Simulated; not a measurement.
# SrCuO2: the cost of one run

Program: an electronic-structure code. Level of theory: DFT PBE+U (U_eff = 4 eV on Cu 3d), scalar-relativistic, plane waves, PAW. These are calculated values, not measurements.

These runs use a low cutoff (300 eV) and a coarse mesh on purpose, to show what cheap settings give: their numbers aren't properties of the material.

### 1 The system as given

The structure is orthorhombic, space group Cmcm (No. 63). Conventional cell: a = 3.565 Å, b = 16.326 Å, c = 3.921 Å, α = 90.00°, β = 90.00°, γ = 90.00°. Sr (site symmetry m2m) is surrounded by 7 O at 2.50 to 2.65 Å. Cu (site symmetry m2m) has 4 O at 1.89 to 1.96 Å as nearest neighbours. O (site symmetry m2m) has 3 Cu at 1.89 to 1.96 Å and 2 Sr at 2.57 Å as nearest neighbours. O (site symmetry m2m) has 1 Cu at 1.91 Å and 5 Sr at 2.50 to 2.65 Å as nearest neighbours.

Structure file:

```
Sr Cu O
1.0
     1.78250   -8.16300    0.00000
     1.78250    8.16300    0.00000
     0.00000    0.00000    3.92100
Sr Cu O
2 2 4
Cartesian
  1.7825 -2.7526 0.9802
  1.7825 2.7526 2.9407
  1.7825 -7.1671 0.9802
  1.7825 7.1671 2.9407
  1.7825 7.2651 0.9802
  1.7825 -7.2651 2.9407
  1.7825 -5.2570 0.9802
  1.7825 5.2570 2.9407
```

The moments start at Cu 1.00 μB.

### 2 First run, at the start cell

input.yaml

```yaml
crystal:
  lattice:
    - [1.7825, -8.162995, 0.0]
    - [1.7825, 8.162995, 0.0]
    - [0.0, 0.0, 3.921]
  atoms:
    - { symbol: Sr, position: [0.6686, 0.3314, 0.25] }
    - { symbol: Sr, position: [0.3314, 0.6686, 0.75] }
    - { symbol: Cu, position: [0.939, 0.061, 0.25], spin: 1.0 }
    - { symbol: Cu, position: [0.061, 0.939, 0.75], spin: 1.0 }
    - { symbol: O, position: [0.055, 0.945, 0.25] }
    - { symbol: O, position: [0.945, 0.055, 0.75] }
    - { symbol: O, position: [0.822, 0.178, 0.25] }
    - { symbol: O, position: [0.178, 0.822, 0.75] }
basis:
  ecutwfc: 300
  ecutrho_ratio: 4
kpoints:
  mp_grid: { grid: [4, 4, 4] }
hamiltonian:
  xc: pbe
  hubbard: { sites: [{ species: Cu, l: d, u_eff: 4.0 }] }
scf:
  occupations: { method: gaussian, width: 0.05 }
output:
  forces: true
  stress: true
  eigenvalues: true
  populations: true
  hubbard: { sites: [{ species: Cu, l: d }] }
magnetization:
  spin_polarized: true
```

Started as:

```
dft run input.yaml --threads 2 --pin off --max-ram 5120MiB --backend cpu --events-out ev --progress --plain --runs-dir out
```

**Question.** How long does this run take on 2 threads of Arm Neoverse V2, shared host, and how much memory does it need?

About 8.8 s, with a peak of 0.48 GiB.
